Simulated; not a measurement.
A plane-wave DFT run (scalar-relativistic PAW potentials unless the input names others): input and command.

```yaml
crystal:
  lattice:
    - [3.108789128, 0.0, 0.0]
    - [-1.554394564, 2.6922903599, 0.0]
    - [0.0, 0.0, 41.9251965952]
  atoms:
    - { symbol: Hf, position: [0.0, 0.0, 0.4404966396] }
    - { symbol: O, position: [0.3333333333, 0.6666666667, 0.4682512938] }
    - { symbol: O, position: [0.3333333333, 0.6666666667, 0.4126853661] }
    - { symbol: Hf, position: [0.0, 0.0, 0.5595033604] }
    - { symbol: O, position: [0.6666666667, 0.3333333333, 0.5873146339] }
    - { symbol: O, position: [0.6666666667, 0.3333333333, 0.5317487062] }
  periodic: [true, true, false]
basis:
  ecutwfc: 420
kpoints:
  mp_grid: { grid: [12, 12, 1] }
hamiltonian:
  xc: b3-lyp
  dispersion: d3bj
scf:
  occupations: { method: gaussian, width: 0.02 }
  max_iter: 50
output:
  forces: true
  eigenvalues: true
  stress: true
```

```bash
dft run input.yaml --threads 1 --pin off --max-ram 2560MiB --backend cpu --events-out ev --progress --plain --runs-dir out
```

Q: Will this input run?

A: The program refuses it, because of an unknown functional (hamiltonian.xc: "pbe" → "b3-lyp"; the functional meant is spelt b3lyp). With the sound run's settings it is accepted.

Abridged log:
```
Error: YAML parse error: error: line 19 column 7: hamiltonian.xc: unknown variant `b3-lyp`, expected one of `lda`, `lda-pw`, `pw92`, `pbe`, `pbesol`, `rpbe`, `revpbe`, `blyp`, `pbe0`, `revpbe0`, `b3lyp`, `b3lyp5`, `hse06`, `wpbeh`, `hiss`, `lc_wpbe`, `cam_b3lyp`, `hf`, `r2scan`, `r2scanh`, `r2scan0`, `r2scan50`
  --> <input>:19:7
   |
17 |   mp_grid: { grid: [12, 12, 1] }
18 | hamiltonian:
19 |   xc: b3-lyp
   |       ^ hamiltonian.xc: unknown variant `b3-lyp`, expected one of `lda`, `lda-pw`, `pw92`, `pbe`, `pbesol`, `rpbe`, `revpbe`, `blyp`, `pbe0`, `revpbe0`, `b3lyp`, `b3lyp5`, `hse06`, `wpbeh`, `hiss`, `lc_wpbe`, `cam_b3lyp`, `hf`, `r2scan`, `r2scanh`, `r2scan0`, `r2scan50`
20 |   dispersion: d3bj
21 | scf:
   |
```